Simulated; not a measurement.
## Ordered cells of (B,Ga)Sb on the zincblende lattice

Small ordered supercells, each relaxed with r2SCAN; x is the share of Ga. They stand for particular orderings, not for the random alloy. Simulated, non-magnetic, generated structures, which need not be known phases.

- GaB3Sb4 (Pmm2, 8 atoms): it is orthorhombic, Pmm2 (No. 25); a = 3.847 Å, b = 7.756 Å, c = 5.485 Å in the conventional setting, 20.46 Å³ an atom. Around B lie 4 Sb at 2.32–2.33 Å; around Sb lie 3 B at 2.27–2.32 Å and 1 Ga at 2.57 Å; around B lie 4 Sb at 2.27–2.32 Å; around Sb lie 4 B at 2.32–2.33 Å; around Ga lie 4 Sb at 2.54–2.57 Å; around Sb lie 2 B at 2.33 Å and 2 Ga at 2.54 Å.
- GaB2Sb3 (P3m1, 6 atoms): space group P3m1 (No. 156), trigonal; a = 3.906 Å, c = 9.726 Å in the conventional setting, 21.42 Å³ an atom. B is surrounded by 4 Sb at 2.28–2.36 Å; B is surrounded by 4 Sb at 2.28–2.37 Å; Ga is surrounded by 4 Sb at 2.51–2.62 Å; Sb is surrounded by 4 B at 2.28–2.36 Å; Sb is surrounded by 3 B at 2.37 Å and 1 Ga at 2.62 Å; Sb is surrounded by 1 B at 2.28 Å and 3 Ga at 2.51 Å.
- GaBSb2 (R3m, 8 atoms): the symmetry is R3m (No. 160, trigonal); a = 4.023 Å, c = 39.854 Å in the conventional setting, 23.28 Å³ an atom. B is surrounded by 4 Sb at 2.29–2.42 Å; B is surrounded by 4 Sb at 2.28–2.42 Å; Ga is surrounded by 4 Sb at 2.55–2.63 Å; Ga is surrounded by 4 Sb at 2.55–2.61 Å; Sb is surrounded by 4 B at 2.28–2.42 Å; Sb is surrounded by 3 B at 2.42 Å and 1 Ga at 2.63 Å; Sb is surrounded by 4 Ga at 2.55–2.61 Å; Sb is surrounded by 1 B at 2.29 Å and 3 Ga at 2.55 Å.
- GaBSb2 (P-4m2, 4 atoms): the symmetry is P-4m2 (No. 115, tetragonal); a = 3.994 Å, c = 5.800 Å in the conventional setting, 23.13 Å³ an atom. B has 4 Sb at 2.36 Å; Sb has 2 B at 2.36 Å and 2 Ga at 2.58 Å; Ga has 4 Sb at 2.58 Å.
- GaBSb2 (P-4m2, 8 atoms): space group P-4m2 (No. 115), tetragonal; conventional cell a = 4.001 Å, c = 11.536 Å, 23.09 Å³ an atom. B has 4 Sb at 2.36 Å; Sb has 4 B at 2.36 Å; Sb has 2 B at 2.36 Å and 2 Ga at 2.59 Å; Ga has 4 Sb at 2.58–2.59 Å; Sb has 4 Ga at 2.58 Å.
- Ga3BSb4 (Amm2, 8 atoms): space group Amm2 (No. 38), orthorhombic; conventional cell a = 4.177 Å, b = 8.379 Å, c = 11.883 Å, 26.00 Å³ an atom. B has 4 Sb at 2.36–2.47 Å; Ga has 4 Sb at 2.57–2.68 Å; Ga has 4 Sb at 2.58–2.63 Å; Sb has 2 B at 2.47 Å and 2 Ga at 2.68 Å; Sb has 1 B at 2.36 Å and 3 Ga at 2.63 Å; Sb has 4 Ga at 2.57–2.58 Å.

d is direct, i indirect.

| cell | x | volume (Å³/atom) | gap, PBE (eV) | gap, r2SCAN (eV) | gap, HSE06 (eV) |
| --- | --- | --- | --- | --- | --- |
| GaB3Sb4 (Pmm2, 8 atoms) | 0.250 | 20.46 | none (overlap 0.01) | 0.15 i (Γ → X) | 0.49 i (Γ → X) |
| GaB2Sb3 (P3m1, 6 atoms) | 0.333 | 21.42 | none (overlap 0.12) | 0.01 i (Γ → M) | 0.32 i (Γ → M) |
| GaBSb2 (R3m, 8 atoms) | 0.500 | 23.28 | none (overlap 0.10) | none (overlap 0.15) | 0.13 i (Γ → T) |
| GaBSb2 (P-4m2, 4 atoms) | 0.500 | 23.13 | none (overlap 0.17) | 0.01 i (Γ → M) | 0.35 i (Γ → M) |
| GaBSb2 (P-4m2, 8 atoms) | 0.500 | 23.09 | 0.06 i (Γ → Z) | 0.19 i (Γ → Z) | 0.57 i (Γ → Z) |
| Ga3BSb4 (Amm2, 8 atoms) | 0.750 | 26.00 | 0 | 0.03 i (Σ₀–Γ (0.80) → Γ) | 0.20 d (Γ) |

Question: Which of the orderings at x = 0.500 has the lowest r2SCAN energy?

Answer: GaBSb2 (P-4m2, 8 atoms); above it GaBSb2 (P-4m2, 4 atoms) by 18, GaBSb2 (R3m, 8 atoms) by 25 meV an atom.

No spin-orbit coupling is included; it can move band edges with weight on the heavy atoms by tenths of an eV.

Where bands overlap the cell is a metal at that level, and these k meshes limit energies, forces and stress. Overlaps of a few tenths of an eV in semilocal functionals can be an artefact that a hybrid or GW lifts.

Where an edge lies off the special points, it is a point of the mesh or the k point where a search put PBE's edge or least direct gap, reused for the other functionals, whose own edges may lie a little apart.

The meshes of the hybrids are coarse, so their gaps aren't converged to the digits shown.

Wall times with 4 to 8 atoms in the input: PBE band structure (6 runs), 11 to 28 s each; r2SCAN single point (6 runs), 11 to 44 s each; PBE relaxation (6 runs), 25 s to 1.7 min each; r2SCAN relaxation (6 runs), 42 s to 1.7 min each; HSE06 single point (6 runs), 81 s to 4.9 min each. They ran on 2 to 4 threads of various Arm Neoverse and Intel Xeon processors (where recorded). Launch command of the longest: `dft run input.yaml --threads 4 --pin off --max-ram 6451MiB --backend cpu --events-out ev --progress --plain --runs-dir out`. This isn't a like-for-like benchmark. Some hosts were shared, so the times are rough. The program was a development build.
